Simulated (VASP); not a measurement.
# VASP inputs for MgSe (strained wurtzite)

INCAR

```
NELM = 120
ENCUT = 520
SIGMA = 0.02
LWAVE = .FALSE.
NBANDS = 16
NSW = 0
LASPH = .TRUE.
GGA = PE
LCHARG = .TRUE.
EDIFF = 1E-7
ISIF = 2
LELF = .TRUE.
PREC = Accurate
LREAL = .FALSE.
ISMEAR = -1
IBRION = -1
```

KPOINTS

```
KPOINTS created by Atomic Simulation Environment
0
Gamma
12 12 4
0 0 0
```

KPOINTS_OPT

```
special points
7
Reciprocal
0.0000000000 0.0000000000 0.0000000000 1
0.5000000000 0.0000000000 0.0000000000 1
0.3333333333 0.3333333333 0.0000000000 1
0.0000000000 0.0000000000 0.5000000000 1
0.5000000000 0.0000000000 0.5000000000 1
0.3333333333 0.3333333333 0.5000000000 1
-0.0052080000 0.0000000000 0.0000000000 1
```

POSCAR

```
Mg Se
 1.0000000000000000
     4.2228066784702163   -0.0000000000288676    0.0000000000000000
    -2.1114033392101081    3.6570578588402269    0.0000000000000000
     0.0000000000000000    0.0000000000000000    6.8802837636999996
 Mg  Se
   2   2
Cartesian
  0.0000000000166667  2.4380385725505285 -0.0061478390299917
  2.1114033392434410  1.2190192862608307  3.4339940428200073
  0.0000000000166667  2.4380385725505285  2.5862542504174919
  2.1114033392434410  1.2190192862608307  6.0263961322674913
```

VASP ran with the recommended PBE PAW datasets (16 valence electrons in the cell).

**Question.** Predict the results.

**Answer.** gap between bands v and c 2.64 eV; least direct gap 2.64 eV; pressure 0.6 GPa.

Band v is the last that the valence electrons fill when counted band by band, and c is the next. Levels in eV from the top of v:

```csv
point,v−1,v,c,c+1
Γ,-0.01,0.00,2.64,3.97
M,-0.91,-0.39,4.24,4.68
K,-1.32,-1.32,4.41,6.84
A,-0.23,-0.23,4.18,4.18
L,-0.80,-0.80,4.07,4.07
H,-0.54,-0.54,5.01,5.01
```

The PBE single point behind this (4 atoms in its input) needed 94 s of wall time on one MPI rank of Intel Xeon Platinum 8488C. Launch command: `mpirun -np 1 vasp_std`. The host was shared with other jobs, which can slow a run.
